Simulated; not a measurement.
Level of theory: DFT PBE, scalar-relativistic, plane waves, PAW. Cutoff 420 eV, Γ-centred meshes of about 0.25 Å⁻¹ or finer for metals and 0.3 Å⁻¹ for insulators (2π included), Gaussian smearing. No spin polarisation.

A search over trial structures of NbTe2Mo3 gave this relaxed cell.

```
Nb Te Mo
1.0
     3.31192    0.00000    0.00000
     0.00000    3.31192    0.00000
     0.00000    0.00000   11.44743
Nb Te Mo
1 2 3
Direct
  0.00000 0.00000 0.43226
  0.50000 0.50000 0.84010
  0.00000 0.00000 0.15988
  0.50000 0.50000 0.57099
  0.50000 0.50000 0.29903
  0.00000 0.00000 0.69774
```

Question: Is it a true minimum?

Answer: As far as tested, yes. The phonons on a 2×2×1 q mesh of the computed 6-atom cell show no imaginary mode. (Phonon run: 10×10×4 k mesh, Gaussian smearing of 0.10 eV.) After random moves of the atoms it relaxes back. The optical modes at Γ run from 49 to 240 cm⁻¹. Nb is surrounded by 8 Mo at 2.79–2.83 Å, 1 Mo at 3.04 Å, 1 Te at 3.12 Å and 4 Nb at 3.31 Å; Te on its first site is surrounded by 4 Mo at 2.85 Å, 1 Mo at 3.08 Å and 4 Te at 3.31 Å; Te on its second site is surrounded by 4 Mo at 2.83 Å, 1 Nb at 3.12 Å and 4 Te at 3.31 Å; around Mo on its first site lie 4 Mo at 2.75 Å, 4 Nb at 2.83 Å, 1 Te at 3.08 Å, 1 Mo at 3.11 Å and 4 Mo at 3.31 Å; 2 more sites not described.

Weakly bound directions are ill-defined at this level, which has no dispersion term. Spin–orbit coupling, which can matter for Te, is left out. Phonons of metals hang on the k mesh and the smearing.

Wall-clock times, where recorded: PBE cell relaxation (6 atoms), 2 min on one thread; PBE phonon run, 8 min on 3 threads. They ran on Intel Xeon 6975P-C (Granite Rapids). Launch command of the longer: `dft run input.yaml --threads 3 --pin off --max-ram 7680MiB --backend cpu --events-out ev --progress --plain --runs-dir out`. The times give a sense of scale, and aren't a controlled comparison. The hosts were shared, and the program was a development build.
